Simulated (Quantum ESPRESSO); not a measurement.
NiO2, 3 atoms in the cell. It takes space group R-3m (No. 166, trigonal). Conventional cell: a = 2.762 Å, b = 2.762 Å, c = 12.527 Å, α = 90.00°, β = 90.00°, γ = 120.00°. Ni (site symmetry -3m) is surrounded by 6 O at 1.89 Å. Around O (site symmetry 3m) lie 3 Ni at 1.89 Å. The cell was built by a generator and needn't be a form met in nature.

```yaml
Program: Quantum ESPRESSO 7.5
Task: single point
Functional: PBE
Potentials_or_basis: GBRV 1.5 PBE
Cutoff: 612 eV
Density_cutoff: 4898 eV
k_mesh: 6 × 6 × 6
Occupations: gaussian, width 0.05 eV
Spin: no spin polarisation
Hubbard_terms: Ni d U = 7 eV
Hubbard_projectors: atomic
Double: 4
Start_of_the_occupations: crystal_field
Moments_locked: none
Magnetic_state_asked_for: nm
Symmetry: off
Formal_shell_electrons: 1 d6
Nosym: yes
SCF_threshold: 7.5e-07 Ry
Most_SCF_iterations: 100
Mixing_ndim: 20
Mixing_beta: 0.7
```

Potentials or basis: GBRV 1.5 PBE.

Run with:

```bash
$ OMP_NUM_THREADS=1 mpirun -n 2 pw.x -nk 2 -in pw.in > pw.out
$ OMP_NUM_THREADS=1 mpirun -n 1 pp.x -in pp_density.in > pp_density.out
$ OMP_NUM_THREADS=1 mpirun -n 1 pp.x -in pp_potential.in > pp_potential.out
```

Hardware: 2 MPI ranks on Arm Neoverse V1, on a shared host.

How long does it take, and how much memory?

Run time: 64 s on 2 MPI ranks on Arm Neoverse V1, on a shared host, peak memory 0.22 GiB a rank. Counts: scf iterations 12, k pools 2, bands 25, k points 112, g dense 21497.
